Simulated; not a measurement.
This is a band-structure calculation with the program on MgCdTe₂ as one 4-atom ordering (R3m) on the zincblende lattice; the level of theory is PBE. Cell and atoms come from a relaxation with r2SCAN.

Input (YAML):
```yaml
crystal:
  lattice:
    - [2.304685389, 1.3306107297, 7.503171328]
    - [-2.304685389, 1.3306107297, 7.503171328]
    - [0.0, -2.6612214595, 7.503171328]
  atoms:
    - { symbol: Mg, position: [1.0008270693, 0.0008270693, 0.0008270693] }
    - { symbol: Cd, position: [0.4994689558, 0.4994689558, 0.4994689558] }
    - { symbol: Te, position: [0.3733188524, 0.3733188524, 0.3733188524] }
    - { symbol: Te, position: [0.8763851224, 0.8763851224, 0.8763851224] }
kpoints:
  mp_grid: { grid: [6, 6, 6] }
  band_path:
    path:
      - [[0.0, 0.0, 0.0], [-0.5, -0.5, -0.5], [-0.5, -0.187632930993, -0.812367069007]]
      - [[-0.187632930993, 0.187632930993, -0.5], [-2.194039483053e-17, -2.194039483053e-17, -0.5], [0.0, 0.0, 0.0], [-8.871729010683e-17, 0.3438164654965, -0.3438164654965]]
      - [[-0.3438164654965, 2.679820326035e-17, -0.6561835345035], [-0.5, -4.388078966106e-17, -0.5], [0.0, 0.0, 0.0]]
    npoints: 10
hamiltonian:
  xc: pbe
scf:
  occupations: { method: fermi_dirac, width: 0.02 }
  n_extra_bands: 5
output:
  forces: true
  stress: true
  eigenvalues: true
  write_density: true
  write_potential: true
  elf: true
  volumetric_format: npy
```

Run as `dft run input.yaml --threads 2 --pin off --max-ram 2211MiB --backend cpu --events-out ev --progress --plain --runs-dir out`. Wall time 20 s on 2 threads of Arm Neoverse V1, on a shared host, load about 0.2 per core; peak host memory 0.53 GiB.

Main lines of the log:
```
Functional definition: PBE
Crystal: 4 atoms, lattice volume = 138.057 Å³
Basis set: ecut = 420 eV, 2713 PW (Γ), FFT grids on a1−a2, a2, −a2+a3
Bands: 36, of which v1, the nominal top of the filled ones, is band 31 counted from 1 (30 counted from 0)
Symmetry: 6 space group operations
Space group: R3m (ITA 160)
k-points: 32 of 216 (time reversal used)
SCF converged after 7 iterations
Free energy (F): -24140.841334 eV
Fermi energy:    6.407234 eV
--- Forces (eV/Å), atoms counted from 1 ---
  atom   1  Mg      0.00000      0.00000    -0.00002
  atom   2  Cd      0.00000      0.00000      0.00162
  atom   3  Te      0.00000      0.00000    -0.02866
  atom   4  Te      0.00000      0.00000      0.02707
--- Stress (GPa, compression-positive) ---
        0.878553       0.000000       0.000000
        0.000000       0.878553       0.000000
        0.000000       0.000000       0.860194
  P = ⅓ Tr σ = 0.8724 GPa (8.724 kbar)
```

Levels along the path, in eV from the valence top (v1 is the last filled band, c1 the first empty one):
```tsv
point	distance (1/Å)	v1	c1
Γ	0.00	0.00	1.31
·	0.08	-0.01	1.49
·	0.17	-0.05	1.80
·	0.25	-0.10	2.05
·	0.33	-0.14	2.20
T	0.42	-0.15	2.24
·	0.59	-0.24	2.70
·	0.76	-0.55	3.22
·	0.93	-0.95	3.10
·	1.10	-1.08	2.95
H₂	1.27	-1.15	3.13
H₀	1.27	-1.15	3.13
·	1.32	-1.18	3.25
·	1.42	-1.23	3.54
·	1.53	-1.23	3.75
·	1.63	-1.16	3.55
·	1.73	-1.06	3.24
L	1.78	-1.05	3.19
·	1.86	-1.02	3.19
·	2.02	-0.85	3.17
·	2.18	-0.56	2.95
·	2.34	-0.25	2.33
·	2.50	-0.03	1.51
Γ	2.58	0.00	1.31
·	2.67	-0.03	1.57
·	2.86	-0.14	2.49
·	3.05	-0.33	3.16
·	3.24	-0.62	3.48
·	3.42	-0.97	3.31
S₀	3.52	-1.13	3.13
S₂	3.52	-1.13	3.13
·	3.60	-1.05	2.95
·	3.69	-0.87	2.77
·	3.77	-0.74	2.56
·	3.86	-0.67	2.32
F	3.94	-0.64	2.20
·	4.11	-0.59	2.30
·	4.28	-0.45	2.44
·	4.45	-0.26	2.43
·	4.61	-0.08	1.90
Γ	4.78	0.00	1.31
```

Planar averages along the third cell vector, from rho_z.tsv and v_z.tsv (valence density with its augmentation; electrostatic potential energy of an electron, of which only differences have a meaning):
```csv
z (Å),ρ (e/Å³),v_es (eV)
0.00,0.588,4.10
0.25,0.495,4.04
0.75,0.255,5.07
1.00,0.182,5.69
1.24,0.154,6.07
1.74,0.192,6.34
1.99,0.255,6.49
2.24,0.347,6.65
2.74,0.570,6.83
2.99,0.678,6.67
3.23,0.766,6.28
3.73,0.834,5.20
3.98,0.793,4.81
4.48,0.583,4.88
4.73,0.454,5.24
4.98,0.339,5.58
5.47,0.211,5.90
5.72,0.209,6.13
5.97,0.247,6.48
6.47,0.390,7.14
6.72,0.457,7.19
6.97,0.511,6.89
7.46,0.602,5.38
7.71,0.621,4.59
```

With PBE the gap is 1.31 eV and direct, at Γ. The gap is the least over the mesh and the extra points. The mean pressure at these positions is +0.87 GPa, compression counted positive. The largest force is 0.03 eV/Å.

(Calculated; spin-unpolarised; the phase may be known or hypothetical.)

No spin-orbit coupling is included; it can move band edges with weight on the heavy atoms by tenths of an eV.
